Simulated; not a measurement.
An input:

```yaml
crystal:
  lattice:
    - [3.6543209218, 0.0, 0.0]
    - [-1.8271604609, 3.1647347518, 0.0]
    - [0.0, 0.0, 12.2913876557]
  atoms:
    - { symbol: Pr, position: [1.0, 0.0, 0.0], spin: 2.391 }
    - { symbol: Pr, position: [1.0, 0.0, 0.5], spin: 2.391 }
    - { symbol: Pr, position: [0.3333333333, 0.6666666667, 0.75], spin: -2.415 }
    - { symbol: Pr, position: [0.6666666667, 0.3333333333, 0.25], spin: -2.415 }
hamiltonian:
  xc: rpbe
  pseudopotentials:
    kind: paw
    paw:
      Pr: "pseudopotentials/Pr.paw"
basis:
  ecutwfc: 420
  fft_grid_basis: typed
kpoints:
  mp_grid: { grid: [13, 13, 4], shift: [0, 0, 0] }
magnetization:
  spin_polarized: true
scf:
  occupations: { method: fermi_dirac, width: 0.05 }
output:
  stress: true
```

Terminal output

```
band count auto-derived: 59 (N_el = 52.0; filled up to band 26; 37 by the electrons, moments and atoms)
Engine: dft, x86_64-unknown-linux-gnu
Pseudopotentials: kind: paw
Pseudopotential: Pr, paw, valence charge 13, recommended cutoff 420 eV (normal) 
Functional definition: RPBE
  parameter kappa = 0.804
  parameter beta = 0.06672455060314922
  exchange = rpbe_x(kappa = kappa, mu = beta*pi^2/3)
  correlation = pbe_c(beta = beta)
Crystal: 4 atoms, lattice volume = 142.149 Å³
Basis set: ecut = 420 eV, 2741 PW (Γ)
Bands: 59, of which v1, the nominal top of the filled ones, is band 26 counted from 1 (25 counted from 0)
Symmetry: 24 space group operations
Space group: P63/mmc (ITA 194), of the structure as read, at distance tolerance 5.2e-5 Å
Magnetic group: BNS 194.263 (UNI 1493), of the structure as read, at distance tolerance 5.2e-5 Å
k-points: 63 of 676
Non-local potential: Pr, projectors of the file, l = 0: 3, l = 1: 2, l = 2: 2, l = 3: 3
PAW form: soft (Blöchl's): semilocal exchange-correlation on the pseudo side does not see the compensation charge
PAW frozen core: Pr, regenerated for the run's functional, and the local potential with it (the file was generated under x = pbe(κ = 0.804, μ = 0.2195149727645171), c = pbe(β = 0.06672455060314922))
PAW one-centre angular grid: Pr, 590 points (default); XC on 64 Gauss nodes
Initial density: superposition of atomic densities (chi_scale 0.1, normalization cell)
Starting moments: Σ|m| = 9.612 μB on 4 of 4 sites
Initial wavefunctions: pseudopotential atomic-orbital guess
Functional: x = rpbe, c = pbe(β = 0.06672455060314922)
iter 1 solved again at ethr=6.49e-4 eV; its pass at ethr=3.10e-3 eV (dr2=3.38e-1 eV) is discarded
SCF iter   1: F=—  HF=-27775.288610 eV  |F-HF|=—  |Δ(HF+E_count)|=         —  Δρ=3.14e-2 (↑3.14e-2 ↓3.12e-2)  dr2=3.43e-1  dr2_m=1.20e0  M=-0.105 μB ∫|m|=9.037 μB  β_m=0.30  ethr=6.49e-4  ⟨swp⟩=1.8  Hψ=33241  notcnv=0
Mixer restart at iter 1: flushing history
spin=Collinear: Kerker preconditioning applied to the charge; magnetization (m = ρ↑ − ρ↓) channel mixes plain (no charge-response kernel on spin).
SCF iter   2: F=—  HF=-27775.967419 eV  |F-HF|=—  |Δ(HF+E_count)|=         —  Δρ=2.35e-2 (↑2.35e-2 ↓2.35e-2)  dr2=1.00e-1  dr2_m=6.87e-1  M=-0.099 μB ∫|m|=9.216 μB  β_m=0.30  ethr=6.49e-4  ⟨swp⟩=2.0  Hψ=14868  notcnv=0
...
SCF iter   5: F=—  HF=-27777.797647 eV  |F-HF|=—  |Δ(HF+E_count)|=   5.46e-2  Δρ=3.22e-2 (↑2.71e-2 ↓3.22e-2)  dr2=4.31e0  dr2_m=5.64e-1  M=1.147 μB ∫|m|=10.167 μB  ethr=1.92e-6  ⟨swp⟩=1.1  Hψ=65933  notcnv=0
SCF iter   6: F=—  HF=-27777.747273 eV  |F-HF|=—  |Δ(HF+E_count)|=   5.04e-2  Δρ=2.48e-3 (↑2.48e-3 ↓4.65e-4)  dr2=1.05e-2  dr2_m=2.00e-3  M=-0.100 μB ∫|m|=10.232 μB  ethr=1.92e-6  ⟨swp⟩=1.0  Hψ=66000  notcnv=0
SCF iter   7: F=—  HF=-27777.756540 eV  |F-HF|=—  |Δ(HF+E_count)|=   9.27e-3  Δρ=2.33e-3 (↑2.33e-3 ↓7.21e-4)  dr2=1.15e-2  dr2_m=1.93e-3  M=-0.120 μB ∫|m|=10.255 μB  ethr=1.92e-6  ⟨swp⟩=1.0  Hψ=64435  notcnv=0
SCF iter   8: F=—  HF=-27777.775649 eV  |F-HF|=—  |Δ(HF+E_count)|=   1.91e-2  Δρ=1.72e-2 (↑1.64e-2 ↓1.72e-2)  dr2=1.34e0  dr2_m=1.78e-1  M=0.601 μB ∫|m|=10.265 μB  ethr=1.92e-6  ⟨swp⟩=1.0  Hψ=64656  notcnv=0
SCF iter   9: F=—  HF=-27777.760994 eV  |F-HF|=—  |Δ(HF+E_count)|=   1.47e-2  Δρ=2.62e-4 (↑2.62e-4 ↓2.44e-4)  dr2=3.19e-4  dr2_m=4.27e-5  M=-0.090 μB ∫|m|=10.287 μB  ethr=1.92e-6  ⟨swp⟩=1.0  Hψ=64569  notcnv=0
SCF iter  10: F=—  HF=-27777.761210 eV  |F-HF|=—  |Δ(HF+E_count)|=   2.16e-4  Δρ=2.38e-4 (↑2.38e-4 ↓2.07e-4)  dr2=2.73e-4  dr2_m=3.20e-5  M=-0.078 μB ∫|m|=10.286 μB  ethr=9.42e-7  ⟨swp⟩=1.0  Hψ=55504  notcnv=0
SCF iter  11: F=—  HF=-27777.761210 eV  |F-HF|=—  |Δ(HF+E_count)|=   2.21e-7  Δρ=1.58e-5 (↑1.16e-5 ↓1.58e-5)  dr2=1.05e-6  dr2_m=1.05e-7  M=-0.087 μB ∫|m|=10.285 μB  ethr=7.64e-7  ⟨swp⟩=1.0  Hψ=46116  notcnv=0
SCF iter  12: F=—  HF=-27777.761244 eV  |F-HF|=—  |Δ(HF+E_count)|=   3.38e-5  Δρ=3.13e-5 (↑1.80e-5 ↓3.13e-5)  dr2=1.74e-6  dr2_m=4.41e-7  M=-0.086 μB ∫|m|=10.285 μB  ethr=3.41e-9  ⟨swp⟩=1.1  Hψ=58735  notcnv=0
SCF iter  13: F=—  HF=-27777.761301 eV  |F-HF|=—  |Δ(HF+E_count)|=   5.70e-5  Δρ=7.61e-4 (↑5.33e-4 ↓7.61e-4)  dr2=1.91e-3  dr2_m=2.76e-4  M=-0.060 μB ∫|m|=10.283 μB  ethr=6.61e-9  ⟨swp⟩=1.0  Hψ=56665  notcnv=0
SCF iter  14: F=—  HF=-27777.761279 eV  |F-HF|=—  |Δ(HF+E_count)|=   2.20e-5  Δρ=4.12e-5 (↑4.12e-5 ↓2.99e-5)  dr2=5.56e-6  dr2_m=7.21e-7  M=-0.087 μB ∫|m|=10.286 μB  ethr=1.92e-6  ⟨swp⟩=1.0  Hψ=46116  notcnv=0
SCF iter  15: F=—  HF=-27777.761293 eV  |F-HF|=—  |Δ(HF+E_count)|=   1.42e-5  Δρ=6.57e-5 (↑5.90e-5 ↓6.57e-5)  dr2=3.01e-5  dr2_m=2.42e-6  M=-0.083 μB ∫|m|=10.287 μB  ethr=1.71e-8  ⟨swp⟩=1.0  Hψ=54987  notcnv=0
SCF iter  16: F=—  HF=-27777.761307 eV  |F-HF|=—  |Δ(HF+E_count)|=   1.39e-5  Δρ=6.11e-5 (↑5.25e-5 ↓6.11e-5)  dr2=2.68e-5  dr2_m=1.96e-6  M=-0.083 μB ∫|m|=10.286 μB  ethr=7.60e-8  ⟨swp⟩=1.0  Hψ=46116  notcnv=0
SCF iter  17: F=—  HF=-27777.761320 eV  |F-HF|=—  |Δ(HF+E_count)|=   1.30e-5  Δρ=5.04e-5 (↑4.23e-5 ↓5.04e-5)  dr2=2.00e-5  dr2_m=1.31e-6  M=-0.083 μB ∫|m|=10.286 μB  ethr=6.70e-8  ⟨swp⟩=1.0  Hψ=46116  notcnv=0
SCF iter  18: F=—  HF=-27777.761332 eV  |F-HF|=—  |Δ(HF+E_count)|=   1.21e-5  Δρ=4.96e-5 (↑4.39e-5 ↓4.96e-5)  dr2=2.02e-5  dr2_m=1.32e-6  M=-0.083 μB ∫|m|=10.287 μB  ethr=4.89e-8  ⟨swp⟩=1.0  Hψ=46116  notcnv=0
SCF iter  19: F=—  HF=-27777.761343 eV  |F-HF|=—  |Δ(HF+E_count)|=   1.15e-5  Δρ=5.84e-5 (↑5.16e-5 ↓5.84e-5)  dr2=2.86e-5  dr2_m=1.79e-6  M=-0.082 μB ∫|m|=10.287 μB  ethr=4.93e-8  ⟨swp⟩=1.0  Hψ=46116  notcnv=0
SCF iter  20: F=—  HF=-27777.761353 eV  |F-HF|=—  |Δ(HF+E_count)|=   9.25e-6  Δρ=2.28e-5 (↑1.90e-5 ↓2.28e-5)  dr2=3.05e-6  dr2_m=2.58e-7  M=-0.083 μB ∫|m|=10.287 μB  ethr=6.92e-8  ⟨swp⟩=1.0  Hψ=46116  notcnv=0
SCF iter  21: F=—  HF=-27777.761362 eV  |F-HF|=—  |Δ(HF+E_count)|=   9.04e-6  Δρ=2.48e-5 (↑2.06e-5 ↓2.48e-5)  dr2=3.39e-6  dr2_m=3.14e-7  M=-0.083 μB ∫|m|=10.287 μB  ethr=8.05e-9  ⟨swp⟩=1.0  Hψ=52078  notcnv=0
SCF iter  22: F=—  HF=-27777.761370 eV  |F-HF|=—  |Δ(HF+E_count)|=   8.52e-6  Δρ=2.01e-5 (↑1.69e-5 ↓2.01e-5)  dr2=2.22e-6  dr2_m=2.12e-7  M=-0.083 μB ∫|m|=10.287 μB  ethr=9.11e-9  ⟨swp⟩=1.0  Hψ=50021  notcnv=0
SCF iter  23: F=—  HF=-27777.761379 eV  |F-HF|=—  |Δ(HF+E_count)|=   8.38e-6  Δρ=1.82e-5 (↑1.55e-5 ↓1.82e-5)  dr2=1.82e-6  dr2_m=1.74e-7  M=-0.083 μB ∫|m|=10.287 μB  ethr=6.02e-9  ⟨swp⟩=1.0  Hψ=50584  notcnv=0
SCF iter  24: F=—  HF=-27777.761387 eV  |F-HF|=—  |Δ(HF+E_count)|=   8.19e-6  Δρ=1.97e-5 (↑1.70e-5 ↓1.97e-5)  dr2=2.12e-6  dr2_m=2.08e-7  M=-0.083 μB ∫|m|=10.287 μB  ethr=4.97e-9  ⟨swp⟩=1.0  Hψ=51075  notcnv=0
SCF iter  25: F=—  HF=-27777.761395 eV  |F-HF|=—  |Δ(HF+E_count)|=   8.03e-6  Δρ=2.78e-5 (↑2.52e-5 ↓2.78e-5)  dr2=4.11e-6  dr2_m=4.42e-7  M=-0.082 μB ∫|m|=10.287 μB  ethr=5.80e-9  ⟨swp⟩=1.0  Hψ=50308  notcnv=0
```

The calculation hadn't finished when its time ran out.

The f occupation was not exhaustively searched.

Run time: the RPBE equation of state behind this (4 atoms in its input) was stopped at its time limit after 16 min of wall time on 4 threads (processor not recorded). The program was a development build.
